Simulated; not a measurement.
This run works on a generated trial structure, not on a known crystal.

Input and command of a plane-wave DFT calculation:

```yaml
crystal:
  lattice:
    - [3.10716956, 0.0, 0.0]
    - [0.0, 4.09529552, 0.0]
    - [0.0, 0.0, 6.13603068]
  atoms:
    - { symbol: Co, position: [0.0, 0.5, 0.5], spin: 3.0 }
    - { symbol: Te, position: [0.5, 0.0, 0.5] }
    - { symbol: Te, position: [0.5, 0.0, 0.0] }
basis:
  ecutwfc: 420
kpoints:
  mp_grid: { grid: [6, 5, 3] }
hamiltonian:
  xc: pbe
scf:
  occupations: { method: gaussian, width: 0.2 }
  lower_state_search: "off"
output:
  forces: true
  stress: true
  eigenvalues: true
  populations: true
magnetization:
  spin_polarized: true
relax:
  adjacent_minimum: "off"
  f_tol: 0.08
  max_steps: 16
  cell: { stress_tol: 0.8 }
```

```bash
dft run input.yaml --threads 1 --pin off --max-ram 2560MiB --backend cpu --events-out ev --progress --plain --runs-dir out
```

Processor: Arm Neoverse N1, 1 thread, on a host shared with other jobs.

**Question.** Estimate time, memory and problem size.

**Answer.** About 74 s, peak memory 0.47 GiB. It solves 32 bands at 24 k points (after reduction by symmetry) with about 1619 plane waves (on the last cell), in 46 SCF iterations over 4 ionic steps.
